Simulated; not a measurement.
## WO3 under strain: ¹⁷O NMR of the central transition

Cell: a COD entry, relaxed with PBE at fixed cell and then changed (z stretched by 3 %, ions relaxed).

```yaml
crystal:
  lattice:
    - [5.55800, 0.00000, 0.00000]
    - [0.00000, 5.55800, 0.00000]
    - [0.00000, 0.00000, 3.85735]
  atoms:
    - { symbol: W, position: [0.50000, 0.00000, 0.96359] }
    - { symbol: W, position: [0.00000, 0.50000, 0.03641] }
    - { symbol: O, position: [0.50000, 0.00000, 0.49980] }
    - { symbol: O, position: [0.00000, 0.50000, 0.50020] }
    - { symbol: O, position: [0.25000, 0.75000, 0.00000] }
    - { symbol: O, position: [0.75000, 0.75000, 0.00000] }
    - { symbol: O, position: [0.75000, 0.25000, 0.00000] }
    - { symbol: O, position: [0.25000, 0.25000, 0.00000] }
```

Atom numbers follow the list; atoms alike are taken as one site, whose name carries the number of the first.

Computed with an electronic-structure code: DFT, PBE, plane waves and PAW, scalar-relativistic, 420 eV cutoff, Γ-centred 6×6×8 k-points, Fermi–Dirac smearing 0.02 eV.

¹⁷O has I = 5/2 and Q = -25.58 mb (Pyykkö 2018); at 7.05 T its Larmor frequency is ν₀ = 40.7 MHz. Only the quadrupole interaction is simulated: positions count from each site's isotropic chemical shift, and J coupling is left out, as are shift anisotropy and dipolar coupling, which fast spinning averages.

Question: Give C_Q, η, the quadrupolar product P_Q = |C_Q|(1 + η²/3)^½, the second-order isotropic shift and the breadth of the pattern (fast magic-angle spinning) for each O site.

Answer: 

```json
{"site": "O3", "first shell": "2 W at 1.79–2.07 Å, angle 180°", "C_Q (MHz)": "-1.32", "η": "0.00", "P_Q (MHz)": "1.32", "δ_QIS (ppm)": "-6.27", "breadth (kHz)": "0.547"}
{"site": "O5", "first shell": "2 W at 1.97 Å, angle 180°", "C_Q (MHz)": "-3.29", "η": "0.31", "P_Q (MHz)": "3.34", "δ_QIS (ppm)": "-40.4", "breadth (kHz)": "3.78"}
```

δ_QIS = −(ν_Q²/30ν₀²)[I(I+1) − 3/4](1 + η²/3) × 10⁶ ppm with ν_Q = 3|C_Q|/[2I(2I−1)]; it falls as 1/B₀² in ppm, and the breadth as 1/B₀ in kHz.

An axis of threefold or higher order runs through O3, so V_zz lies along it and η is zero. At O5 V_zz points along the line of its two bonds (within 8°).

Without spin–orbit coupling the gradients at and beside W can be off by some per cent, at some sites by more. With a gap of 0.5 eV on this mesh, the gradients can still move by some per cent as the k-mesh gets denser. At this changed cell the PBE pressure is -10 GPa. The database positions were far from equilibrium, so the relaxed structure may not be the compound's real one.

The relaxation (7 steps) took 32 s of wall time (32 s of CPU time) and 0.58 GiB at its peak, on 1 thread of Intel Xeon 6975P-C (Granite Rapids) (x86_64; 16 cores open to the job, memory cap 3.0 GiB, no GPU), a shared host with a load of 0.1 a core.
